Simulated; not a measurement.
System: TbN (rock salt type), 2 atoms in the cell.

Level of theory: PBE, all-electron LAPW, point nucleus (development build).

k-mesh 8×8×8 Γ-centred; Fermi–Dirac smearing of 0.1 eV; no spin polarisation; no spin–orbit coupling.

```yaml
crystal:
  lattice:
    - [0.00000, 2.46650, 2.46650]
    - [2.46650, 0.00000, 2.46650]
    - [2.46650, 2.46650, 0.00000]
  atoms:
    - { symbol: Tb, position: [0.00000, 0.00000, 0.00000] }
    - { symbol: N, position: [0.50000, 0.50000, 0.50000] }
```
Lattice in Å, positions in fractions of it.

(1) Would the cell expand or shrink if it were free to relax?

## Answers

(1) The pressure is -4.26 GPa, so at these settings the cell is stretched and would shrink.

The k-mesh is modest, so these values aren't fully converged in k. The open f shell is treated without spin here, so this is a model state and not the ground state.
